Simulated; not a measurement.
## Levels of theory on GdSi (FeB-type start)

The compound was started in one structure type and brought to zero pressure at each level (plane-wave PAW code unnamed, Gaussian smearing of 0.05 eV, scalar-relativistic unless SOC, spin–orbit coupling, is named). PBE+U (6 eV): U_eff = 6 eV on Gd 4f.

Whether the compound forms in this structure isn't claimed.

The cell at PBE (neighbours within 15 % of each site's shortest distance, so a longer bond may be listed from one end only): Symmetry: Pnma, No. 62, orthorhombic system. The conventional cell has a = 7.988 Å, b = 3.879 Å, c = 5.761 Å, α = 90.00°, β = 90.00°, γ = 90.00°. Around Gd (site symmetry m) lie 7 Si at 2.99 to 3.17 Å. Around Si (site symmetry m) lie 2 Si at 2.49 Å.

```tsv
level	cutoff (eV)	k-mesh	final group	a (Å)	b (Å)	c (Å)	V (Å³/atom)	gap (eV)	B0 (GPa)	E_f (eV/atom)	largest moment (μB)	moments
PBE	420	4×8×6	Pnma	7.988	3.879	5.761	22.31	metal	82	-0.81	7.05	parallel
```

Question: What does PBE+U (6 eV) (420 eV, 4×6×4 mesh) give?

Answer: final group Pnma, a (Å) 7.993, b (Å) 3.884, c (Å) 5.779, V (Å³/atom) 22.42, gap (eV) metal, B0 (GPa) 85, largest moment (μB) 7.15, moments parallel (†).

Volumes against PBE: PBE+U (6 eV) +0.5 %. With the Hubbard U the volume changes by +0.5 %, the largest moment goes from 7.05 to 7.15 μB and no gap opens.

† A lower electronic state or magnetic order may exist, which would shift these entries. The magnetic order is the one that the runs kept or chose among a few; it needn't be the lowest. Without a U the 4f levels of Gd lie too near the Fermi level. Spin–orbit coupling is left out, which matters for the heaviest elements here. E_f is the formation energy from the elements run alike, at 0 K, without zero-point energy; it is good to about 0.01 eV/atom as a calculation, less where an element has an open f shell.

All runs used the PAW datasets of the set soft_2.

Cost: 16 of the runs behind this (inputs of 8 atoms) took 90 s to 3.1 min of wall time each (median 2.2 min), on 4 threads of Arm Neoverse V1 or Arm Neoverse V2. Among them: PBE+U fixed-volume relaxation (7 runs), 90 s to 1.7 min each; PBE fixed-volume relaxation (7 runs), 2.4 to 2.8 min each. Launch command: `dft run input.yaml --threads 4 --pin off --max-ram 8192MiB --backend cpu --events-out ev --progress --plain --runs-dir out`. Each time covers all that its run computed. The hosts were shared with other jobs. The program was a development build.
